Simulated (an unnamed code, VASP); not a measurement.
This is a calculation of TiSe for the unnamed code.

Contents of input.yaml:

```yaml
crystal:
  lattice:
    - [0.0, 3.0396592708, 3.0396592708]
    - [3.0396592708, 0.0, 3.0396592708]
    - [3.0396592708, 3.0396592708, 0.0]
  atoms:
    - { symbol: Ti, position: [0.0, 0.0, 0.0] }
    - { symbol: Se, position: [0.25, 0.25, 0.25] }
hamiltonian:
  xc: pbe
  pseudopotentials: { kind: paw }
kpoints:
  mp_grid: { grid: [8, 8, 8] }
scf:
  occupations: { method: fermi_dirac, width: 0.05 }
output:
  forces: true
  stress: true
  eigenvalues: true
```

Potentials or basis: unnamed-code PAW.

The run is started by

```sh
$ dft run input.yaml --threads 1 --pin off --max-ram 3584MiB --backend cpu --events-out ev --progress --plain --runs-dir out
```

**Question.** Set up the same calculation for VASP 6.6.1. Potentials there: VASP PAW PBE potentials, release 64 (Ti_sv, Se).

**Answer.** As run (the cutoff follows the program's own potentials):

The input INCAR:

```
PREC = Accurate
ENCUT = 520
EDIFF = 1E-7
ISMEAR = -1
SIGMA = 0.05
LREAL = False
LASPH = True
NELM = 60
ALGO = Normal
ISIF = 2
LWAVE = False
LCHARG = False
GGA = PE
NBANDS = 16
```

The input KPOINTS:

```
regular mesh
0
Gamma
  8 8 8
```

File POSCAR:

```
TiSe
1.0
    0.0000000000      3.0396592708      3.0396592708
    3.0396592708      0.0000000000      3.0396592708
    3.0396592708      3.0396592708      0.0000000000
Ti Se
1 1
Direct
    0.0000000000      0.0000000000      0.0000000000
    0.2500000000      0.2500000000      0.2500000000
```

Potentials or basis: VASP PAW PBE potentials, release 64 (Ti_sv, Se).

The run is started by

```console
$ cat potpaw_PBE.64/Ti_sv/POTCAR potpaw_PBE.64/Se/POTCAR > POTCAR
$ mpirun -np 1 vasp_std > vasp.out
```

Both were run:

|  | VASP | unnamed code | unnamed code less VASP |
| --- | --- | --- | --- |
| gap on the k mesh at the Fermi level (eV) | none | none | - |
| pressure (GPa) | -8.2 | -8.2 | -0.07 |

A gap of «none» marks a metal or a gap that the smearing closes. The two sets of potentials don't hold the same shells in valence.

Cost of the runs:

- unnamed code: 1.7 s of wall time on 1 thread of an Intel Xeon at 2.3 GHz, started by `dft run input.yaml --threads 1 --pin off --max-ram 3584MiB --backend cpu --events-out ev --progress --plain --runs-dir out`.

Each run was timed once on a shared host, so it is rough. A time includes anything else that the run computed. The unnamed code was a development build.
